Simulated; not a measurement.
**What a trial cell of CsNi3 relaxes into**

Theory: DFT PBE, scalar-relativistic, plane waves, PAW. Cutoff 420 eV, Γ-centred k mesh, Gaussian smearing, collinear spin, first started from parallel moments.

CsNi3 was placed on the BiF3 (D0_3) structure type (Fm-3m, No. 225), with Cs in place of Bi, Ni in place of F, at a guessed volume.

```
CELL_PARAMETERS angstrom
0.00000 3.49345 3.49345
3.49345 0.00000 3.49345
3.49345 3.49345 0.00000
ATOMIC_POSITIONS crystal
Cs 0.00000 0.00000 0.00000
Ni 0.50000 0.50000 0.50000
Ni 0.25000 0.25000 0.25000
Ni 0.75000 0.75000 0.75000
```

Steps on the 4×4×4 mesh (4 atoms). 6 of 6 steps are shown, and the free energy counts from the last. Trial steps that were taken back and renewals of the plane-wave basis can be among the rows.

| step | ΔF (meV/atom) | V (Å³/atom) | P (GPa) |
| --- | --- | --- | --- |
| 1 | 149.3 | 21.32 | -7.71 |
| 2 | 27.9 | 18.35 | -4.67 |
| 3 | 9.0 | 15.67 | 3.95 |
| 4 | -0.7 | 16.79 | -0.76 |
| 5 | -1.3 | 16.58 | -0.02 |
| 6 | 0.0 | 16.58 | -0.02 |

A final relaxation ran on a 12×12×12 mesh. The relaxed crystal, Fm-3m (No. 225):

```
Cs Ni
1.0
     0.00000    3.20606    3.20606
     3.20606    0.00000    3.20606
     3.20606    3.20606    0.00000
Cs Ni
1 3
Cartesian
  0.0000 0.0000 0.0000
  3.2061 3.2061 3.2061
  1.6030 1.6030 1.6030
  4.8091 4.8091 4.8091
```

* Volume per atom: 16.48 Å³
* Density: 7.78 g/cm³
* Energy over the elements: 1.30 eV/atom
* Gap on the 12×12×12 mesh: 0 eV (a metal)
* Net moment per atom: 0.11 μB
* Largest site moment: 0.27 μB

Formation energies are uncorrected and refer to the elements' standard structures at the same level.

The final run used a 12×12×12 mesh on its 4-atom cell and 0.10 eV smearing. The k mesh leaves about 4 meV/atom of noise in metals.

Symmetry constrained the relaxation, so the result can be a saddle point.

Cost: 4 runs of about 1.2 core-minutes in all, on Intel Xeon 6975P-C (Granite Rapids) (shared hosts).